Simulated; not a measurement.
Cu Kα1 powder pattern (kinematic, no thermal factors).
2θ (°) (relative intensity): 19.06 (1), 21.24 (4), 26.93 (1), 33.20 (100), 34.67 (2), 38.45 (23), 38.67 (12), 44.34 (2), 55.51 (14), 55.67 (27), 66.23 (25), 66.53 (12), 69.69 (8), 82.38 (4), 82.93 (2)

The pattern is computed from a structure relaxed with the program, DFT PBE, scalar-relativistic, plane waves, PAW. No spin polarisation. Its elements are Ga, In, N.

Question: Give the structure.

Answer: InGa3N4.
Space group I-42m (No. 121). a = 4.679 Å, b = 4.679 Å, c = 9.307 Å, α = 90.00°, β = 90.00°, γ = 90.00°
```csv
atom,site,symmetry,x,y,z
In,2b,-42m,0.5000,0.5000,0.0000
Ga,4d,-4..,0.0000,0.5000,0.2500
Ga,2a,-42m,0.0000,0.0000,0.0000
N,8i,..m,0.2325,0.7675,0.1323
```

A pattern alone doesn't exclude other cells with like lines; this is the one computed.

The structure comes from a generated guess; another structure or a mixture of phases may lie lower.

Timing: of two of the runs behind this (inputs of 8 atoms), the shorter took 3.5 min of wall time and the longer 7.2 min, on one thread of Intel Xeon at 2.5 GHz (Skylake/Cascade Lake). The hosts were shared, and the program was a development build.
